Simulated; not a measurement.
**Relaxing Cd2P**

Computed with DFT PBE, scalar-relativistic, plane waves, PAW. Cutoff 420 eV, Γ-centred k mesh, Gaussian smearing, no spin polarisation in the final step.

Cd2P was placed on the sites of a reported ThCu2 cell (P6/mmm, No. 191), with P in place of Th, Cd in place of Cu, at a guessed volume.

```yaml
crystal:
  lattice:
    - [4.51766, 0.00000, 0.00000]
    - [-2.25883, 3.91241, 0.00000]
    - [0.00000, 0.00000, 3.56658]
  atoms:
    - { symbol: Cd, position: [0.33333, 0.66667, 0.50000] }
    - { symbol: Cd, position: [0.66667, 0.33333, 0.50000] }
    - { symbol: P, position: [0.00000, 0.00000, 0.00000] }
```

Steps on the 6×6×6 mesh (3 atoms). 10 of 13 steps are shown, and the free energy counts from the last. Trial steps that were taken back and renewals of the plane-wave basis can be among the rows.

```csv
step,ΔF (meV/atom),V (Å³/atom),P (GPa)
1,121.3,21.01,4.99
2,76.1,22.49,-0.70
3,70.9,22.10,-0.38
4,65.9,21.68,0.13
5,51.8,21.04,1.27
6,22.7,20.70,1.82
8,6.8,21.63,-1.27
9,3.4,21.07,0.15
11,0.2,21.12,0.34
13,0.0,21.26,-0.04
```

A final relaxation ran on a 12×12×16 mesh. The relaxed crystal, P6/mmm (No. 191):

Space group P6/mmm (No. 191). a = 5.095 Å, b = 5.095 Å, c = 2.845 Å, α = 90.00°, β = 90.00°, γ = 120.00°
```csv
atom,site,symmetry,x,y,z
Cd,2d,-6m2,0.3333,0.6667,0.5000
P,1a,6/mmm,0.0000,0.0000,0.0000
```

```json
{
 "Volume per atom": "21.32 Å³",
 "Density": "6.64 g/cm³",
 "Energy over the elements": "0.44 eV/atom",
 "Gap on the 12×12×16 mesh": "0 eV (a metal)"
}
```

Formation energies are uncorrected and refer to the elements' standard structures at the same level.

The final run used a 12×12×16 mesh on its 3-atom cell and 0.10 eV smearing. For metals, differences of a few meV/atom aren't resolved.

Symmetry constrained the relaxation, so the result can be a saddle point.

Cost: 3 runs of about 0.69 core-minutes in all, on Intel Xeon Platinum 8581C (Emerald Rapids) (shared hosts).